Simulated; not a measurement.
Theory: DFT PBE, scalar-relativistic, plane waves, PAW. All cells share a 420 eV cutoff and Γ-centred k meshes spaced at most about 0.3 Å⁻¹ (about 0.25 or finer for metals, 2π included). No spin polarisation.

Formation energies are uncorrected and refer to the elements' standard structures at the same level. The references include black phosphorus.

All energies are static (0 K, no zero-point motion). Only the structures computed here compete, so a lower one can exist. The reference form of P is held partly by dispersion forces, which this level lacks.

A search for Li2P gave 4 distinct relaxed structures. Coordination counts P atoms around Li (those within 1.25 times the shortest such distance or 1.15 times the sum of covalent radii; a slash parts the counts of unlike sites). Cells relaxed within their symmetry can be saddle points.

Q: What is the best candidate for Li2P?

A: The one with space group C2/m (No. 12), reached from: a relaxed cell, shaken at random and relaxed again. It has a = 4.842 Å, b = 7.470 Å, c = 4.831 Å, β = 109.2°, 13.8 Å³/atom, no gap on the mesh. Li is surrounded by 1 Li at 2.38 Å, 5 P at 2.55–2.78 Å and 6 Li at 2.70–2.85 Å; P has 1 P at 2.38 Å and 10 Li at 2.55–2.78 Å. Its energy over the elements is −0.59 eV/atom. Whether it is stable depends on the other phases of the system, which aren't compared here. An observed structure of this formula, if there is one, may be missing.

```xyz
6
Lattice="2.4210 -3.7351 0.0000 2.4210 3.7351 0.0000 -1.5884 0.0000 4.5626" Properties=species:S:1:pos:R:3 pbc="T T T"
Li   -0.0450    1.1920    3.4409
Li    3.2986    1.1920    1.1217
Li   -0.0450   -1.1920    3.4409
Li    3.2986   -1.1920    1.1217
P     2.3162    0.0000    3.2524
P     0.9374    0.0000    1.3102
```

Q: How much higher is the Immm structure with 13.5 Å³/atom and coordination Li 5 (reached from: marcasite type (Pnnm), changed on relaxing)?

A: 10 meV/atom. It has no gap on its mesh.

Q: How much higher is the P-6m2 structure with 18.5 Å³/atom and coordination Li 2/3/6 (reached from: close-packed metal layers stacked ABCB)?

A: 163 meV/atom. It has no gap on its mesh. It holds P–P pairs (shortest 2.26 Å).
